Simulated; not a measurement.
# A Sn vacancy and a Te vacancy, 5.44 Å apart on the ideal sites in rocksalt SnTe, 62 atoms, charge 0

All numbers come from an electronic-structure code (PAW, plane waves, no spin–orbit coupling) at the single k point (¼, ¼, ¼) without its symmetry partners. The atoms were relaxed with PBEsol in a fixed cell; other functionals are single points on those atoms unless said otherwise. The valence top and gap of the host come from the perfect supercell at Γ, which can miss a band edge that doesn't fold there, PBEsol gap 0.17 eV, r²SCAN gap 0.02 eV.

Cell: a = 12.569 Å, b = 12.569 Å, c = 12.569 Å, α = 90.00°, β = 90.00°, γ = 90.00°.

Nearest atoms after relaxation, from the placed atom (for vacancies from the middle of the vacant sites): Sn at 2.16 Å, Sn at 2.24 Å, Sn at 2.24 Å, Te at 2.80 Å, Te at 2.80 Å, Te at 2.82 Å.

Chemical potentials μ are those of reference phases of the elements at zero temperature by the same functional (the usual solids, diamond for C, grey Sn, and the molecules H2, N2, O2, F2, Cl2, Br2 and S8).

```csv
functional,E(defect) − E(host) − Σ nμ + q·E_VBM (eV),monopole (eV),alignment (eV),formation energy at E_F = VBM (eV),moment (μB),"wall time, shared host"
PBEsol,2.29,0.00,0.00,2.29,0 (no spin),45 s on NVIDIA H100 (relaxation)
r²SCAN,1.69,0.00,0.00,1.69,0 (no spin),17 s on NVIDIA H100
```

The runs had no spin polarisation though PBEsol leaves holes or close levels at the Fermi level; a state of higher spin may be lower.

All elements are taken at their own reference at once; growth conditions shift these energies, within the limits that competing phases set.

One k point and a cell of this size can leave errors of several tenths of an eV in such numbers.
